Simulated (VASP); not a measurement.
InGa3N4:

```xyz
8
Lattice="-3.2319 0.0000 0.0000 0.0000 0.0000 -5.2504 0.0000 -5.5979 0.0000" Properties=species:S:1:pos:R:3 pbc="T T T"
In   -1.6160   -0.9330    0.0000
Ga    0.0000   -3.7319    0.0000
Ga    0.0000   -1.8660   -2.6252
Ga   -1.6160   -4.6649   -2.6252
N    -1.6160   -0.9330   -3.2815
N     0.0000   -3.7319   -3.2815
N     0.0000   -1.8660   -0.6563
N    -1.6160   -4.6649   -0.6563
```

The cell was built by a generator and needn't be a form met in nature.

```yaml
Program: VASP 6.6.1
Task: relaxation of cell and atoms
Functional: PBEsol
Potentials_or_basis: VASP PAW PBE potentials, release 64 (In_d, Ga_d, N)
Cutoff: 600 eV
k_mesh: 8 × 6 × 6
Occupations: gaussian, width 0.03 eV
Spin: no spin polarisation
```

At the start: pressure 10.2 GPa; volume 11.87 Å³/atom.

Task: How do energy, volume and symmetry change on relaxing?

Result: Over 17 steps the energy falls by 101.6 meV/atom and the volume is 12.32 Å³/atom (+3.7 %); space group Pm (No. 6, to 0.05 Å).

The path:
| step | energy change (eV) | largest force (eV/Å) | pressure (GPa) | volume (Å³) |
| --- | --- | --- | --- | --- |
| 1 | 0.0000 | 3.7821 | 10.21 | 94.99 |
| 2 | -0.4987 | 0.8037 | -10.07 | 105.78 |
| 3 | -0.7207 | 0.6731 | -4.29 | 101.49 |
| 4 | -0.8000 | 0.3302 | 1.30 | 97.89 |
| 5 | -0.8022 | 0.3002 | 0.53 | 98.38 |
| 6 | -0.8113 | 0.1023 | 0.09 | 98.52 |
| 7 | -0.8114 | 0.1165 | 0.02 | 98.53 |
| 8 | -0.8125 | 0.0489 | 0.00 | 98.56 |
| 9 | -0.8125 | 0.0439 | -0.05 | 98.57 |
| 10 | -0.8128 | 0.0314 | 0.05 | 98.53 |
| 11 | -0.8129 | 0.0353 | 0.08 | 98.51 |
| 12 | -0.8130 | 0.0110 | -0.06 | 98.58 |
| 13 | -0.8130 | 0.0116 | -0.07 | 98.58 |
| 14 | -0.8130 | 0.0114 | 0.04 | 98.52 |
| 15 | -0.8130 | 0.0105 | 0.01 | 98.53 |
| 16 | -0.8130 | 0.0104 | 0.02 | 98.53 |
| 17 | -0.8130 | 0.0041 | 0.01 | 98.54 |

Final structure:
```
CELL_PARAMETERS angstrom
-3.25866 0.00000 0.00000
0.00000 0.00593 -5.31959
0.00000 -5.68427 0.00635
ATOMIC_POSITIONS crystal
In 0.50000 0.99992 0.16453
Ga 0.00000 0.00297 0.66645
Ga 0.00000 0.49881 0.33966
Ga 0.50000 0.50075 0.82738
N 0.50000 0.59572 0.16477
N 0.00000 0.63099 0.66783
N 0.00000 0.13817 0.35674
N 0.50000 0.13268 0.81265
```

Caveat: the PAW data sets were made with another functional, which shifts forces and pressure a little.

Timing: the PBEsol cell relaxation behind this (8 atoms in its input) took 20 min on 4 MPI ranks of Intel Xeon Platinum 8488C (Sapphire Rapids). Launch command: `mpirun -np 4 vasp_std > vasp.out`. The host was shared with other jobs, which can slow a run.
